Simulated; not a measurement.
input.yaml

```yaml
crystal:
  lattice:
    - [0.0, 3.0791385534, 3.0791385534]
    - [3.0791385534, 0.0, 3.0791385534]
    - [3.0791385534, 3.0791385534, 0.0]
  atoms:
    - { symbol: Al, position: [0.125, 0.125, 0.125] }
    - { symbol: Al, position: [0.875, 0.875, 0.875] }
hamiltonian:
  xc: blyp
  pseudopotentials:
    kind: paw
    paw:
      Al: "pseudopotentials/Al.paw"
basis:
  ecutwfc: 420
  fft_grid_basis: typed
kpoints:
  mp_grid: { grid: [15, 15, 15], shift: [0, 0, 0] }
magnetization:
  spin_polarized: false
scf:
  occupations: { method: fermi_dirac, width: 0.1 }
output:
  write_density: true
  write_potential: true
  elf: true
  volumetric_format: npy
```

Terminal output

```
Engine: dft, aarch64-unknown-linux-gnu
Pseudopotentials: kind: paw
Pseudopotential: Al, paw, valence charge 3, recommended cutoff 420 eV (normal) 
Functional definition: BLYP
  parameter beta = 0.0042
  parameter a = 0.04918
  parameter b = 0.132
  parameter c = 0.2533
  parameter d = 0.349
  exchange = b88_x(beta = beta)
  correlation = lyp_c(a = a, b = b, c = c, d = d)
Crystal: 2 atoms, lattice volume = 58.387 Å³
Basis set: ecut = 420 eV, 1139 PW (Γ), exchange–correlation on 60×60×60 points (8 copies of the dense FFT grid, shifted against one another)
Bands: 7, of which v1, the nominal top of the filled ones, is band 3 counted from 1 (2 counted from 0)
Symmetry: 48 space group operations
Space group: Fd-3m (ITA 227), of the structure as read, at distance tolerance 3.9e-5 Å
k-points: 120 of 3375
Non-local potential: Al, projectors of the file, l = 0: 2, l = 1: 2, l = 2: 1
PAW form: soft (Blöchl's): semilocal exchange-correlation on the pseudo side does not see the compensation charge
PAW frozen core: Al, regenerated for the run's functional, and the local potential with it (the file was generated under x = pbe(κ = 0.804, μ = 0.2195149727645171), c = pbe(β = 0.06672455060314922))
PAW one-centre angular grid: Al, 110 points (default); XC on 64 Gauss nodes
Initial density: superposition of atomic densities (neutral atoms: chi_scale 0, normalization atom), corrected by the library's trained network
Initial wavefunctions: pseudopotential atomic-orbital guess
Functional: x = b88, c = lyp
SCF iter   1: F=—  HF=-1080.427564 eV  |F-HF|=—  |Δ(HF+E_count)|=         —  Δρ=4.90e-3  dr2=2.87e-2  ethr=1.77e-3  ⟨swp⟩=5.6  Hψ=7829  notcnv=0
SCF iter   2: F=—  HF=-1080.420489 eV  |F-HF|=—  |Δ(HF+E_count)|=   7.08e-3  Δρ=3.15e-3  dr2=1.28e-2  ethr=4.79e-4  ⟨swp⟩=1.0  Hψ=1801  notcnv=0
SCF iter   3: F=—  HF=-1080.415185 eV  |F-HF|=—  |Δ(HF+E_count)|=   5.30e-3  Δρ=2.51e-4  dr2=2.91e-5  ethr=2.14e-4  ⟨swp⟩=2.0  Hψ=1197  notcnv=0
SCF iter   4: F=—  HF=-1080.415220 eV  |F-HF|=—  |Δ(HF+E_count)|=   3.48e-5  Δρ=1.87e-5  dr2=2.75e-7  ethr=4.85e-7  ⟨swp⟩=2.1  Hψ=1238  notcnv=0
iter 5 did not close the SCF: its close was put off for the readings that it lacked (scf_convergence_deferred on its scf_iter line)
SCF iter   5: F=-1080.415220 eV  HF=-1080.415220 eV  |F-HF|=3.18e-9  |Δ(HF+E_count)|=   4.01e-7  Δρ=2.35e-6  dr2=2.41e-9  ethr=4.58e-9  ⟨swp⟩=2.1  Hψ=1242  notcnv=0
SCF iter   6: F=-1080.415220 eV  HF=-1080.415220 eV  |F-HF|=4.55e-13  |Δ(HF+E_count)|=   3.90e-9  Δρ=7.40e-8  dr2=5.19e-12  ethr=4.02e-11  ⟨swp⟩=1.4  Hψ=3229  notcnv=0
SCF 1 converged in 6 iterations: F = -1080.415220 eV  dr2 = 5.19e-12
SCF converged after 6 iterations
Free energy (F): -1080.415220 eV
Harris-Foulkes:  -1080.415220 eV  (|F-HF|=4.55e-13)
Internal energy: -1080.357973 eV  (E = F + TS)
E sigma→0 (E₀):  -1080.386597 eV
Entropy (-TS):   -0.057247 eV (-28.623 meV/atom)
Fermi energy:    2.865272 eV
--- Per-component energies (eV) ---
  E_band       = -1.302979
  E_kinetic    = 39.513509
  E_local      = -18.836681  (includes V_loc(G=0)·N_el)
  E_nonlocal   = 23.468127
  E_hartree    = 6.479887
  E_xc         = -73.899833
  E_vxc        = -50.286448  (∫ρ·V_xc dr)
  E_paw        = -943.745561  (= ΣΔE_a)
  E_vpaw       = -8.121244  (= ΣTr[D̂ρ^β])
  E_aug_tail   = -0.000005  (compensation charges beyond the density's cutoff)
  E_ewald      = -113.361550
  E_core_change = 0.024135  (= ΣΔE_core)
  E_smearing   = -0.057247  (= −TS)
  E_closure    = 0.000000  (closes the sum)
  Σ components = -1080.415220   (vs F -1080.415220, Δ=0.00e0)
--- Band table (eV; the first three rows and the last of 120) ---
  k-point 0: bands = ["-4.7683", "4.7852", "4.7852", "4.7852", "6.7346", "6.7346", "6.7346"]
  k-point 1: bands = ["-4.7222", "4.2918", "4.7076", "4.7076", "6.7663", "6.8483", "6.8483"]
  k-point 2: bands = ["-4.5850", "3.3487", "4.5262", "4.5262", "6.6149", "7.1126", "7.1126"]
  k-point 119: bands = ["-1.5867", "-1.1418", "1.5055", "1.9086", "7.4987", "8.1996", "8.7635"]
```

The run behind this (2 atoms in its input) needed 1.5 s on 2 threads (processor not recorded). The program was a development build.
